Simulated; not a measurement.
These are results of an electronic-structure code, DFT PBE, scalar-relativistic, plane waves, PAW, not measurements. All cells share a 420 eV cutoff and Γ-centred k meshes spaced at most about 0.3 Å⁻¹ (about 0.25 or finer for metals, 2π included). Spin is collinear in cells that carry moments; the others ran without spin or lost their moments.

All energies are static (0 K, no zero-point motion).

Compare these two cells of MgVSe3, each relaxed at this level.

A. (parallel moments up to 1.2 μB, small opposite ones on other atoms)

```cif
data_structure
_symmetry_space_group_name_H-M 'R-3:H'
_symmetry_Int_Tables_number 148
_cell_length_a 6.5259
_cell_length_b 6.5259
_cell_length_c 17.7298
_cell_angle_alpha 90.000
_cell_angle_beta 90.000
_cell_angle_gamma 120.000
_cell_volume 653.91
loop_
_atom_site_label
_atom_site_type_symbol
_atom_site_symmetry_multiplicity
_atom_site_Wyckoff_symbol
_atom_site_fract_x
_atom_site_fract_y
_atom_site_fract_z
_atom_site_occupancy
Mg1 Mg 6 c 0.33333 0.66667 0.01596 1
V1 V 6 c 0.00000 0.00000 0.16884 1
Se1 Se 18 f 0.69306 0.02723 0.08751 1
```

B. (no moments)

```cif
data_structure
_symmetry_space_group_name_H-M 'R-3:H'
_symmetry_Int_Tables_number 148
_cell_length_a 6.4441
_cell_length_b 6.4441
_cell_length_c 17.9686
_cell_angle_alpha 90.000
_cell_angle_beta 90.000
_cell_angle_gamma 120.000
_cell_volume 646.20
loop_
_atom_site_label
_atom_site_type_symbol
_atom_site_symmetry_multiplicity
_atom_site_Wyckoff_symbol
_atom_site_fract_x
_atom_site_fract_y
_atom_site_fract_z
_atom_site_occupancy
Mg1 Mg 6 c 0.33333 0.66667 0.01266 1
V1 V 6 c 0.00000 0.00000 0.17180 1
Se1 Se 18 f 0.68923 0.02198 0.08842 1
```

Task: Which magnetic state is lower, and by how much?

Result: A is lower, by 42 meV/atom. The two are one arrangement of atoms in two magnetic states, so this is the energy between those states, with the strain that each brings. A has Mg and V ordered on corundum sites, space group R-3 (No. 148), 21.8 Å³/atom and no gap on its mesh; B has Mg and V ordered on corundum sites, space group R-3 (No. 148), 21.5 Å³/atom and no gap. Both come from invented guesses.

No Hubbard U is applied to the 3d shell of V. Another magnetic order may lie lower.
